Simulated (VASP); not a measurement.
**CaBi2: single point with PBE**

The system is CaBi2.

```
Ca Bi
1.0
    -2.93212    2.93212    3.19678
     2.93212   -2.93212    3.19678
     2.93212    2.93212   -3.19678
Ca Bi
1 2
Direct
  0.00000 0.00000 0.00000
  0.75000 0.25000 0.50000
  0.25000 0.75000 0.50000
```

The cell was built by a generator and needn't be a form met in nature.

* Program: VASP 6.6.1
* Task: single point
* Functional: PBE
* Potentials or basis: VASP PAW PBE potentials, release 64 (Ca_sv, Bi_d)
* Cutoff: 520 eV
* k mesh: 7 × 7 × 7
* Occupations: fermi-dirac, width 0.05 eV
* Spin: no spin polarisation

```
Pressure               : 0.1 GPa
Band gap on the k mesh : none (metal or under the smearing width)
```

Stress tensor (GPa, compression positive):
```
-0.11  0.00  0.00
 0.00 -0.11  0.00
 0.00  0.00  0.38
```

Levels at points of the mesh, in eV from the Fermi level:
| k point | band 18 | band 19 | band 20 | band 21 | band 22 | band 23 |
| --- | --- | --- | --- | --- | --- | --- |
| (0.00, 0.00, 0.00) | -1.12 | -1.12 | 0.05 | 0.05 | 2.19 | 2.22 |

It took 2 min on 1 thread of Intel(R) Xeon(R) 6975P-C (Granite Rapids), on a shared host, peak memory 0.29 GiB.

Caveat: spin-orbit coupling is left out, which moves the levels of the heavy elements.
